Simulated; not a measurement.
Free-standing sheet of AlAsH2 (a trial structure of the chair type), cell area 14.329 Å²:

```yaml
crystal:
  lattice:
    - [4.06768, 0.00000, 0.00000]
    - [-2.03384, 3.52271, 0.00000]
    - [0.00000, 0.00000, 32.00000]
  periodic: [true, true, false]
  atoms:
    - { symbol: Al, position: [0.33333, 0.66667, 0.51206] }
    - { symbol: As, position: [0.66667, 0.33333, 0.48718] }
    - { symbol: H, position: [0.33333, 0.66667, 0.56164] }
    - { symbol: H, position: [0.66667, 0.33333, 0.43975] }
```

Computed with an electronic-structure code, DFT PBE+D3(BJ), scalar-relativistic, plane waves, PAW. Settings: cutoff 420 eV, Γ-centred mesh 6×6×1 on the computed 4-atom cell, Gaussian smearing of 0.02 eV; no spin polarisation. No periodic images along c.

In an external field along +c, atoms held, its energy changes by 20.987 meV a cell at +0.2 V/Å and by -32.810 meV at −0.2 V/Å.

(1) What dipole and polarisability along c does the sheet have?

(2) What thickness does that polarisability stand for?

(3) Predict the energy change at +0.35 V/Å.

Answers

(1) ΔE = −pF − αF²/2. The odd part gives p = −[ΔE(+F) − ΔE(−F)]/(2F) = -0.1345 e·Å a cell (-0.646 D; the two faces differ). The even part gives α = −[ΔE(+F) + ΔE(−F)]/F² = 0.2956 e·Å²/V.

(2) α/(ε0·A) = 0.2956 × 180.95/14.329 = 3.73 Å. For a slab of thickness t and dielectric constant ε this equals t(1 − 1/ε), so it is the thickness over which the sheet would screen the field wholly.

(3) −p·0.35 − α·0.35²/2 = 28.97 meV; the calculation gives 28.95 meV, so the response is still linear.

Wall times with 4 atoms in the input: PBE+D3(BJ) single point (3 runs), 6.4 to 6.6 s each; PBE+D3(BJ) cell relaxation, 7.4 s. They ran on one thread (processor not recorded). The times give a sense of scale, and aren't a controlled comparison. The program was a development build.
